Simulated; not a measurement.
## The 2H-MoTe2 monolayer under a gate

Aim: charge, voltage and capacitance of the 2H-MoTe2 monolayer in a field-effect set-up.

Program: an electronic-structure code. Level of theory: plane-wave DFT, PBE-D3(BJ), built-in PAW. Results are calculated unless marked as measured.

### Step 1. Set-up

The cell holds 3 atoms: 2 Te and 1 Mo. Cell: a = 3.550 Å, b = 3.550 Å, c = 38.574 Å, α = 90.0°, β = 90.0°, γ = 120.0°. Vacuum lies along c.

### Step 2. Relaxing the slab

The starting cell is a guess, so the in-plane lattice and the atoms are relaxed first, with the slab cut off from its images along the normal.

input.yaml reads:

```yaml
crystal:
  lattice:
    - [3.55, 0.0, 0.0]
    - [-1.775, 3.0743901834, 0.0]
    - [0.0, 0.0, 38.5741026309]
  atoms:
    - { symbol: Te, position: [0.3333333333, 0.6666666667, 0.4510798389] }
    - { symbol: Mo, position: [0.0, 0.0, 0.5] }
    - { symbol: Te, position: [0.3333333333, 0.6666666667, 0.5489201611] }
  periodic: [true, true, false]
kpoints:
  mp_grid: { grid: [12, 12, 1] }
hamiltonian:
  xc: pbe
  dispersion: d3bj
scf:
  occupations: { method: fermi_dirac, width: 0.05 }
  convergence: { dr2_threshold: 1.0e-09 }
relax:
  f_tol: 0.004
  max_steps: 90
  cell: {}
output:
  write_potential: true
  write_density: true
  volumetric_format: npy
```

Run with:

```console
> dft run input.yaml --threads 4 --pin off --max-ram 16384MiB --backend cpu --events-out ev --progress --plain --runs-dir out
```

Numbers of over 12 decimals in the logs are rounded to 6 here.

Output:

```text
Warning: relax.cell: scf.convergence.dr2_threshold = 1e-9 eV is looser than the 1.58122847141e-10 eV advised for a relaxation that steers and ends on the stress (1e-10 eV for each atom of the cell: 3, times the square of relax.cell.stress_2d_tol = 0.05 N/m over 13.8 Å (the atoms' height at the walk's start and 5 Å past either face), 3.630e-2 GPa, over a crystal's default 0.05). What an SCF threshold leaves in a stress goes as its square root, and in the free energy as the threshold itself, and one threshold admits the most on a small cell: [figures from the program's tests cut] Set scf.convergence.dr2_threshold to 1.58122847141e-10 eV or tighter. [rest of the remark cut]
Engine: dft, aarch64-unknown-linux-gnu
Pseudopotentials: kind: paw
Pseudopotential: Te, paw, valence charge 16, recommended cutoff 420 eV (normal), Te.paw
Pseudopotential: Mo, paw, valence charge 14, recommended cutoff 420 eV (normal), Mo.paw
Functional definition: PBE
  parameter kappa = 0.804
  parameter beta = 0.066725
  exchange = pbe_x(kappa = kappa, mu = beta*pi^2/3)
  correlation = pbe_c(beta = beta)
Crystal: 3 atoms, lattice volume = 421.001 Å³
Basis set: ecut = 420 eV, 8151 PW (Γ), exchange–correlation on 48×48×540 points (8 copies of the dense FFT grid, shifted against one another)
Bands: 28, of which v1, the nominal top of the filled ones, is band 23 counted from 1 (22 counted from 0)
Symmetry: 12 space group operations
Space group: P-6m2 (ITA 187), of the structure as read, at distance tolerance 7.5e-5 Å
k-points: 19 of 144 (time reversal used)
Non-local potential: Te, projectors of the file, l = 0: 2, l = 1: 2, l = 2: 2, l = 3: 2
Non-local potential: Mo, projectors of the file, l = 0: 3, l = 1: 2, l = 2: 2, l = 3: 1
PAW form: soft (Blöchl's): semilocal exchange-correlation on the pseudo side does not see the compensation charge
PAW one-centre angular grid: Te, 590 points (default); XC on 64 Gauss nodes
PAW one-centre angular grid: Mo, 590 points (default); XC on 64 Gauss nodes
Initial density: superposition of atomic densities (neutral atoms: chi_scale 0, normalization atom), corrected by the library's trained network
Initial wavefunctions: pseudopotential atomic-orbital guess
Functional: x = pbe(κ = 0.804, μ = 0.219515), c = pbe(β = 0.066725)
SCF iter   1: F=—  HF=-18917.801173 eV  |F-HF|=—  |Δ(HF+E_count)|=         —  Δρ=2.08e-3  dr2=8.99e-3  ethr=1.77e-3  ⟨swp⟩=16.7  Hψ=3997  notcnv=0
preconditioner: auto → Resta (q_TF=auto, 1.886 Å⁻¹)  ε∞=2.2  [insulator: Δε(μ)=1.089 eV  Ē_g=6.966 eV  σ=0.050 eV  W_gap=1.00  n_scr=22 (ndim 8)  ℏωp=7.7 eV  f_vac=0.791  D(μ)=0.00/eV (n_scr^D=0)  ε∞_Penn≈2.2  vacuum switching on, ρ_ref=3.5e-3 e/Å³]
SCF iter   2: F=—  HF=-18917.805295 eV  |F-HF|=—  |Δ(HF+E_count)|=   4.12e-3  Δρ=1.30e-3  dr2=1.07e-2  ethr=1.95e-5  ⟨swp⟩=3.7  Hψ=1407  notcnv=0  defer=3
SCF iter   3: F=—  HF=-18917.807040 eV  |F-HF|=—  |Δ(HF+E_count)|=   1.74e-3  Δρ=1.12e-3  dr2=1.35e-2  ethr=1.95e-5  ⟨swp⟩=3.1  Hψ=832  notcnv=0  defer=3
SCF iter   4: F=—  HF=-18917.806326 eV  |F-HF|=—  |Δ(HF+E_count)|=   7.14e-4  Δρ=4.51e-4  dr2=3.37e-4  ethr=1.95e-5  ⟨swp⟩=2.5  Hψ=681  notcnv=0  defer=3
SCF iter   5: F=—  HF=-18917.806859 eV  |F-HF|=—  |Δ(HF+E_count)|=   5.33e-4  Δρ=4.93e-5  dr2=1.48e-5  ethr=7.32e-7  ⟨swp⟩=3.2  Hψ=986  notcnv=0  defer=3
SCF iter   6: F=—  HF=-18917.806867 eV  |F-HF|=—  |Δ(HF+E_count)|=   7.72e-6  Δρ=2.23e-5  dr2=1.79e-6  ethr=3.23e-8  ⟨swp⟩=2.6  Hψ=877  notcnv=0  defer=3
SCF iter   7: F=—  HF=-18917.806888 eV  |F-HF|=—  |Δ(HF+E_count)|=   2.10e-5  Δρ=6.31e-6  dr2=2.22e-7  ethr=3.89e-9  ⟨swp⟩=2.9  Hψ=1109  notcnv=0  defer=3
SCF iter   8: F=—  HF=-18917.806888 eV  |F-HF|=—  |Δ(HF+E_count)|=   1.56e-8  Δρ=2.79e-6  dr2=4.73e-8  ethr=4.83e-10  ⟨swp⟩=3.3  Hψ=1151  notcnv=0  defer=3
SCF iter   9: F=—  HF=-18917.806888 eV  |F-HF|=—  |Δ(HF+E_count)|=   1.47e-9  Δρ=7.84e-7  dr2=2.43e-9  ethr=1.03e-10  ⟨swp⟩=3.5  Hψ=953  notcnv=0  defer=3
SCF iter  10: F=-18917.806888 eV  HF=-18917.806888 eV  |F-HF|=7.20e-10  |Δ(HF+E_count)|=   1.19e-9  Δρ=1.55e-7  dr2=8.51e-11  ethr=2.17e-12  ⟨swp⟩=12.7  Hψ=3883  notcnv=0
SCF 1 converged in 10 iterations: F = -18917.806888 eV  dr2 = 8.51e-11
  greatest PAW one-centre occupation: 0.998 electrons in one spin orbital (limit 2), on the Mo atom at site 1 (counted from 0), in its partial waves of l = 0
relax step   1: F+E_penalty+E_count = -18917.80688792 eV  Δ(F+E_penalty+E_count) = +0.000e0 eV  max|allowed force component| = 1.057e0 eV/Å  Δτ_max = 0.0000 Å  P = -3.338 N/m  Ω = 421.001 Å³  fix = [c, alpha, beta]  reactions: c -0.000 N/m  (10 SCF iters, accepted)
Crystal: 3 atoms, lattice volume = 415.716 Å³
Basis set: ecut = 420 eV, 8091 PW (Γ), exchange–correlation on 48×48×540 points (8 copies of the dense FFT grid, shifted against one another)
Initial density: handed on by an earlier stage of this run
Initial wavefunctions: those handed on with the density
iter 1 solved again at ethr=6.39e-4 eV; its pass at ethr=3.10e-3 eV (dr2=2.94e-1 eV) is discarded
SCF iter   1: F=—  HF=-18917.746558 eV  |F-HF|=—  |Δ(HF+E_count)|=         —  Δρ=6.44e-3  dr2=2.99e-1  ethr=6.39e-4  ⟨swp⟩=2.0  Hψ=4138  notcnv=0
preconditioner: auto → Resta (q_TF=auto, 1.890 Å⁻¹)  ε∞=2.1  [insulator: Δε(μ)=0.917 eV  Ē_g=7.505 eV  σ=0.050 eV  W_gap=1.00  n_scr=22 (ndim 8)  ℏωp=7.7 eV  f_vac=0.801  D(μ)=0.00/eV (n_scr^D=0)  ε∞_Penn≈2.1  vacuum switching on, ρ_ref=4.1e-3 e/Å³]
SCF iter   2: F=—  HF=-18917.771480 eV  |F-HF|=—  |Δ(HF+E_count)|=   2.49e-2  Δρ=6.59e-3  dr2=5.53e-1  ethr=6.39e-4  ⟨swp⟩=4.1  Hψ=995  notcnv=0
SCF iter   3: F=—  HF=-18917.705233 eV  |F-HF|=—  |Δ(HF+E_count)|=   6.62e-2  Δρ=2.04e-3  dr2=1.09e-2  ethr=6.39e-4  ⟨swp⟩=3.6  Hψ=1038  notcnv=0  defer=4
SCF iter   4: F=—  HF=-18917.702282 eV  |F-HF|=—  |Δ(HF+E_count)|=   2.95e-3  Δρ=5.00e-4  dr2=7.67e-4  ethr=2.36e-5  ⟨swp⟩=3.4  Hψ=981  notcnv=0  defer=5
SCF iter   5: F=—  HF=-18917.702286 eV  |F-HF|=—  |Δ(HF+E_count)|=   4.30e-6  Δρ=1.25e-4  dr2=1.06e-4  ethr=1.67e-6  ⟨swp⟩=3.6  Hψ=1077  notcnv=0  defer=5
SCF iter   6: F=—  HF=-18917.702272 eV  |F-HF|=—  |Δ(HF+E_count)|=   1.44e-5  Δρ=2.73e-5  dr2=2.81e-6  ethr=2.30e-7  ⟨swp⟩=3.0  Hψ=866  notcnv=0  defer=5
SCF iter   7: F=—  HF=-18917.702298 eV  |F-HF|=—  |Δ(HF+E_count)|=   2.62e-5  Δρ=5.44e-6  dr2=2.26e-7  ethr=6.11e-9  ⟨swp⟩=3.5  Hψ=1158  notcnv=0  defer=5
SCF iter   8: F=—  HF=-18917.702298 eV  |F-HF|=—  |Δ(HF+E_count)|=   1.07e-7  Δρ=1.24e-6  dr2=8.53e-9  ethr=4.92e-10  ⟨swp⟩=3.2  Hψ=918  notcnv=0  defer=5
[...]
iter 1 solved again at ethr=2.71e-4 eV; its pass at ethr=3.10e-3 eV (dr2=1.25e-1 eV) is discarded
SCF iter   1: F=—  HF=-18917.931798 eV  |F-HF|=—  |Δ(HF+E_count)|=         —  Δρ=4.41e-3  dr2=1.20e-1  ethr=2.71e-4  ⟨swp⟩=2.5  Hψ=4097  notcnv=0
preconditioner: auto → Resta (q_TF=auto, 1.894 Å⁻¹)  ε∞=2.1  [insulator: Δε(μ)=1.234 eV  Ē_g=7.285 eV  σ=0.050 eV  W_gap=1.00  n_scr=22 (ndim 8)  ℏωp=7.8 eV  f_vac=0.791  D(μ)=0.00/eV (n_scr^D=0)  ε∞_Penn≈2.1  vacuum switching on, ρ_ref=3.8e-3 e/Å³]
SCF iter   2: F=—  HF=-18917.940881 eV  |F-HF|=—  |Δ(HF+E_count)|=   9.08e-3  Δρ=4.42e-3  dr2=2.64e-1  ethr=2.62e-4  ⟨swp⟩=4.1  Hψ=1010  notcnv=0
SCF iter   3: F=—  HF=-18917.913802 eV  |F-HF|=—  |Δ(HF+E_count)|=   2.71e-2  Δρ=1.61e-3  dr2=9.76e-3  ethr=2.62e-4  ⟨swp⟩=3.7  Hψ=1016  notcnv=0  defer=2
SCF iter   4: F=—  HF=-18917.912573 eV  |F-HF|=—  |Δ(HF+E_count)|=   1.23e-3  Δρ=5.27e-4  dr2=5.79e-4  ethr=2.12e-5  ⟨swp⟩=3.1  Hψ=856  notcnv=0  defer=2
SCF iter   5: F=—  HF=-18917.912584 eV  |F-HF|=—  |Δ(HF+E_count)|=   1.10e-5  Δρ=1.45e-4  dr2=1.52e-4  ethr=1.26e-6  ⟨swp⟩=3.6  Hψ=1088  notcnv=0  defer=2
SCF iter   6: F=—  HF=-18917.912569 eV  |F-HF|=—  |Δ(HF+E_count)|=   1.48e-5  Δρ=3.08e-5  dr2=4.33e-6  ethr=3.31e-7  ⟨swp⟩=2.9  Hψ=675  notcnv=0  defer=2
SCF iter   7: F=—  HF=-18917.912597 eV  |F-HF|=—  |Δ(HF+E_count)|=   2.80e-5  Δρ=1.03e-5  dr2=5.22e-7  ethr=9.41e-9  ⟨swp⟩=3.7  Hψ=1252  notcnv=0  defer=2
SCF iter   8: F=—  HF=-18917.912597 eV  |F-HF|=—  |Δ(HF+E_count)|=   6.22e-8  Δρ=2.99e-6  dr2=7.02e-8  ethr=1.14e-9  ⟨swp⟩=3.8  Hψ=1190  notcnv=0  defer=2
SCF iter   9: F=-18917.912597 eV  HF=-18917.912597 eV  |F-HF|=1.43e-9  |Δ(HF+E_count)|=   1.51e-9  Δρ=4.15e-7  dr2=4.31e-10  ethr=2.17e-12  ⟨swp⟩=12.5  Hψ=5014  notcnv=0
SCF 3 converged in 9 iterations: F = -18917.912597 eV  dr2 = 4.31e-10
relax step   3: F+E_penalty+E_count = -18917.91259681 eV  Δ(F+E_penalty+E_count) = -1.057e-1 eV  max|allowed force component| = 1.817e-1 eV/Å  Δτ_max = 0.0586 Å  P = -0.522 N/m  Ω = 411.416 Å³  energy of the carried Pulay correction = +3.189e-4 eV  fix = [c, alpha, beta]  reactions: c -0.000 N/m  (9 SCF iters, accepted)
[...]
relax step   4: F+E_penalty+E_count = -18917.91522795 eV  Δ(F+E_penalty+E_count) = -2.631e-3 eV  max|allowed force component| = 2.446e-2 eV/Å  Δτ_max = 0.0130 Å  P = +0.078 N/m  Ω = 409.977 Å³  energy of the carried Pulay correction = +3.674e-4 eV  fix = [c, alpha, beta]  reactions: c +0.000 N/m  (8 SCF iters, accepted)
[...]
relax step   5: F+E_penalty+E_count = -18917.91527034 eV  Δ(F+E_penalty+E_count) = -4.239e-5 eV  max|allowed force component| = 1.325e-3 eV/Å  Δτ_max = 0.0016 Å  P = +0.003 N/m  Ω = 410.151 Å³  energy of the carried Pulay correction = +3.615e-4 eV  fix = [c, alpha, beta]  reactions: c +0.000 N/m  (6 SCF iters, accepted)
Initial wavefunctions: pseudopotential atomic-orbital guess (no wavefunctions were taken with the density)
iter 1 solved again at ethr=1.67e-7 eV; its pass at ethr=3.10e-3 eV (dr2=7.68e-5 eV) is discarded
SCF iter   1: F=—  HF=-18917.914864 eV  |F-HF|=—  |Δ(HF+E_count)|=         —  Δρ=1.48e-5  dr2=1.27e-7  ethr=1.67e-7  ⟨swp⟩=6.7  Hψ=6447  notcnv=0
preconditioner: auto → Resta (q_TF=auto, 1.895 Å⁻¹)  ε∞=2.1  [insulator: Δε(μ)=1.189 eV  Ē_g=7.279 eV  σ=0.050 eV  W_gap=1.00  n_scr=22 (ndim 8)  ℏωp=7.8 eV  f_vac=0.793  D(μ)=0.00/eV (n_scr^D=0)  ε∞_Penn≈2.1  vacuum switching on, ρ_ref=3.8e-3 e/Å³]
SCF iter   2: F=—  HF=-18917.914891 eV  |F-HF|=—  |Δ(HF+E_count)|=   2.75e-5  Δρ=7.32e-6  dr2=2.99e-8  ethr=2.77e-10  ⟨swp⟩=4.1  Hψ=1343  notcnv=0
SCF iter   3: F=—  HF=-18917.914891 eV  |F-HF|=—  |Δ(HF+E_count)|=   5.02e-8  Δρ=1.39e-6  dr2=8.58e-9  ethr=6.50e-11  ⟨swp⟩=2.8  Hψ=1055  notcnv=0
SCF iter   4: F=—  HF=-18917.914891 eV  |F-HF|=—  |Δ(HF+E_count)|=   3.46e-9  Δρ=1.42e-6  dr2=2.64e-8  ethr=1.86e-11  ⟨swp⟩=3.9  Hψ=1237  notcnv=0  recentre
SCF iter   5: F=-18917.914891 eV  HF=-18917.914891 eV  |F-HF|=3.46e-10  |Δ(HF+E_count)|=   2.50e-9  Δρ=3.34e-7  dr2=4.05e-10  ethr=2.17e-12  ⟨swp⟩=16.6  Hψ=5053  notcnv=0
SCF 6 converged in 5 iterations: F = -18917.914891 eV  dr2 = 4.05e-10
relax step   6: F+E_penalty+E_count = -18917.91489131 eV  Δ(F+E_penalty+E_count) = +3.790e-4 eV  max|allowed force component| = 1.262e-3 eV/Å  Δτ_max = 0.0000 Å  P = +0.004 N/m  Ω = 410.151 Å³  fix = [c, alpha, beta]  reactions: c +0.000 N/m  stress off target by 4.43e-3 N/m on what of the cell is left free  SCF on the basis re-selected at this cell (its energy is not comparable with the rows above)  (5 SCF iters)
basis re-selected at this cell: Δ(F+E_penalty+E_count) = +3.790e-4 eV, ΔP = +0.001 N/m vs the last step (what re-selecting the basis moved, of the pressure what is left beyond the Pulay correction that the steps carried, after the strain that the cell walked since its last selection, with what the two solves' SCF thresholds leave and, on support functions, any second-order correction that the steps lacked; it is no m [...]
WARN: The output density's exchange-correlation potential varies sharply where the density is thin. Do not read a vacuum level from v_tot or v_xc, or from such a field of the output density. On a cell that repeats whose density bears no net charge and no dipole along the vacuum's axis use v_es (v_loc + v_h of the components); under efield.dipole_correction with no amplitude use v_es + v_field, which holds any externa [...]
SCF converged after 5 iterations
Free energy (F): -18917.914891 eV
Harris-Foulkes:  -18917.914891 eV  (|F-HF|=3.46e-10)
Internal energy: -18917.914891 eV  (E = F + TS)
E sigma→0 (E₀):  -18917.914891 eV
Entropy (-TS):   -0.000001 eV (-0.000 meV/atom)
Fermi energy:    -4.247666 eV
--- Per-component energies (eV) ---
  E_band       = -1359.849080
  E_kinetic    = 804.281378
  E_local      = -143680.461278  (includes V_loc(G=0)·N_el)
  E_nonlocal   = -476.340019
  E_hartree    = 71668.009396
  E_xc         = -432.639022
  E_vxc        = -438.086825  (∫ρ·V_xc dr)
  E_paw        = -12526.997033  (= ΣΔE_a)
  E_vpaw       = -905.258206  (= ΣTr[D̂ρ^β])
  E_aug_tail   = -0.000305  (compensation charges beyond the density's cutoff)
  E_ewald      = 65727.433588
  E_disp       = -1.201596  (pairwise vdW)
  E_smearing   = -0.000001  (= −TS)
  E_closure    = 0.000000  (closes the sum)
  Σ components = -18917.914891   (vs F -18917.914891, Δ=0.00e0)
--- Forces (eV/Å), atoms counted from 1 ---
  atom   1  Te     0.00000000    -0.00000000     0.00126230
  atom   2  Mo     0.00000000     0.00000000     0.00000000
  atom   3  Te     0.00000000    -0.00000000    -0.00126230
  max |Σ_I F_I| component: 3.24e-17 eV/Å
--- 2D stress c σ (N/m, compression-positive) ---
        0.004434       0.000000      -0.000000
        0.000000       0.004434      -0.000000
       -0.000000      -0.000000       0.000000
  P = ½ c Tr σ = 0.0044 N/m
--- Band table (eV; the first three rows and the last of 19) ---
  k-point 0: bands = [... 19 lower, -6.4216, -5.6448, -5.6448, -5.4067, -1.6286, -1.6286, -1.3552, -1.3552, ... 1 higher]
  k-point 1: bands = [... 19 lower, -6.3395, -5.7749, -5.5873, -5.4067, -2.0436, -1.9439, -1.5712, -1.5510, ... 1 higher]
  k-point 2: bands = [... 19 lower, -6.1073, -6.0949, -5.6723, -5.4642, -2.8434, -2.5859, -2.0660, -1.3848, ... 1 higher]
  k-point 18: bands = [... 19 lower, -7.8619, -7.7546, -6.6291, -4.8254, -3.6360, -3.0128, -2.2227, -0.6661, ... 1 higher]
  the weakly bound empty levels are not read free of the cell's end (no_gap_told)
--- Relaxed structure (5 steps of the walk, 4 accepted, 1 SCFs on fresh bases) ---
  F+E_penalty+E_count = -18917.91489131 eV   max|allowed force component| = 1.262e-3 eV/Å   (the final SCF, on the basis selected at the relaxed cell)
  cell:  # Å, volume = 410.1512 Å³
    - [3.503957, 0.0, 0]
    - [-1.751978, 3.034516, 0]
    - [0, 0, 38.5741026309]
  atoms:
    - { symbol: Te, position: [0.333333, 0.666667, 0.452895] }
    - { symbol: Mo, position: [0, -2.8783559898885975e-17, 0.5] }
    - { symbol: Te, position: [0.333333, 0.666667, 0.547105] }
```

The job ended after 34 s (4 threads of Arm Neoverse V1, shared host; peak memory 0.76 GiB; 2.2 min of CPU time).

The steps of the relaxation:

```
step  energy less that of the first step (eV)  largest force component (eV/Å)  volume (Å³)
   1                                   0.0000                          1.0569       421.00
   2                                   0.1046                          1.8834       415.72
   3                                  -0.1057                          0.1817       411.42
   4                                  -0.1083                          0.0245       409.98
   5                                  -0.1084                          0.0013       410.15
  6*                                  -0.1080                          0.0013       410.15
```

Relaxation steps marked * repeat the geometry before them on a plane-wave basis chosen anew for their cell, so energy and pressure can jump there. Relaxation step 2 was tried and not accepted.

Forces are held to the 12 operations that the run works with; a distortion that breaks them can't arise in this run.

```
cell as run  before  after  change
      a (Å)   3.550  3.504  -1.3 %
      b (Å)   3.550  3.504  -1.3 %
```

The atoms that moved most (Å, along periodic axes as changes of fractional coordinates times the final cell, across vacuum about the mean position):

```
atom     dx     dy      dz  length
 Te3  0.000  0.000  -0.070   0.070
 Te1  0.000  0.000   0.070   0.070
```

The relaxed structure:

```xyz
3
Lattice="3.5040 0.0000 0.0000 -1.7520 3.0345 0.0000 0.0000 0.0000 38.5741" Properties=species:S:1:pos:R:3
Te    0.0000    2.0230   17.4700
Mo    0.0000    0.0000   19.2871
Te    0.0000    2.0230   21.1041
```

The lattice constant a goes from 3.550 to 3.504 Å.

[end of part 1 of 3]

[Logs are printed without paths, hosts, clocks, repeated set-up lines and the standing remarks that a program may print on its own settings, such as how far it seeks lower states.]

[Hosts, paths, dates, database ids (printed as entryN), source tags and the programs' standing remarks are cut or masked in the printed files.]

[Maps of the electrostatic potential energy from the program leave out the sawtooth potential of an applied field or a dipole correction, so their vacuum need not be flat; planar profiles and work functions include it.]
